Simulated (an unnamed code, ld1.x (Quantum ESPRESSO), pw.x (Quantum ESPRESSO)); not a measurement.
## Equation-of-state test of one ultrasoft potential (scandium (Sc))

```
Element                 : scandium
Generator               : ld1.x (Quantum ESPRESSO) 7.5
Type                    : ultrasoft
Functional              : PBEsol
Relativity              : scalar-relativistic
Frozen core             : [Ne]
Valence charge          : 11
Reference configuration : 3s2 3p6 3d2 4s1 4p0
Partial waves           : 3s (bound): rcut 1.45, rcutus 1.65 bohr; 4s (bound): rcut 1.45, rcutus 1.65 bohr; 3p (bound): rcut 1.95, rcutus 2.30 bohr; 4p (bound, empty): rcut 1.95, rcutus 2.30 bohr; 3d (bound): rcut 2.30, rcutus 3.20 bohr; 3d channel at 0.65 Ry: rcut 2.30, rcutus 3.20 bohr
Local potential         : all-electron potential smoothed inside 2.85 bohr (lloc = -1)
Core correction         : a·sin(br)/r model core inside 1.35 bohr
Augmentation charge     : PSQ, radius 1.40 bohr
```

Atomic tests: cutoffs needed: 21 Ry and 35 Ry (the cutoffs (Ry, on a coarse ladder) from which the occupation-weighted sum of valence levels, in a spherical-Bessel basis at the reference potential, stays within 10 and 1 mRy of its value at 400 Ry); ghost test: no extra level below or beside the all-electron valence levels (s, p, d, f tested) (spherical-Bessel basis up to 400 Ry, 20 bohr box); configuration tests: test run stopped at test 1 of 7 (negative rho).

Crystal test: sc Sc in pw.x 7.5, no spin, 11³ k-points, Fermi–Dirac smearing 0.01 Ry, cutoffs 45/360 Ry. The reference is all-electron LAPW (unnamed code) with the same functional, mesh and smearing; V0 and B0 come from Birch–Murnaghan fits to the pressures at five volumes. Errors are pseudo minus all-electron; Δ is the rms difference of the E(V) curves that follow from these fits, minima aligned, over ±6 % about the mean V0. Mesh and smearing are coarse, so the numbers serve the comparison and aren't converged zero-temperature values; the lattice is a test structure that the element need not adopt.

```tsv
V (Å³/atom)	P all-electron (GPa)	P pseudo (GPa)
23.652	2.09	4.41
24.275	1.01	3.06
24.897	0.03	1.85
25.519	-0.85	0.77
26.142	-1.66	-0.20
```

All-electron: a0 = 2.921 Å (V0 = 24.92 Å³/atom), B0 = 37.1 GPa.

Pseudopotential: mean pressure error (GPa): +1.85; a0 (Å): 2.963; a0 error (%): +1.44; B0 error (%): +5.8; Δ (meV/atom): 9.2. The largest radius (3.20 bohr) exceeds half the bond length (2.76 bohr), so the spheres overlap, which is one possible source of error among others. This is a poor potential for the solid. Atomic configuration tests: test run stopped at test 1 of 7 (negative rho).

At the middle volume, how do free energy and pressure move when the wave cutoff is lowered (ecutrho held at 360 Ry)?

```json
{"cutoff (Ry)": "20", "shift of F (meV/atom)": "+422.7", "shift of P (GPa)": "-9.79"}
{"cutoff (Ry)": "27", "shift of F (meV/atom)": "+41.4", "shift of P (GPa)": "-0.82"}
{"cutoff (Ry)": "36", "shift of F (meV/atom)": "+9.8", "shift of P (GPa)": "-0.36"}
```

The run at the middle volume (56 k-points, 12 iterations) took about 11 s on one core of a shared host (Intel(R) Xeon(R) Platinum 8488C, 192 threads, 1488 GiB, load 61).
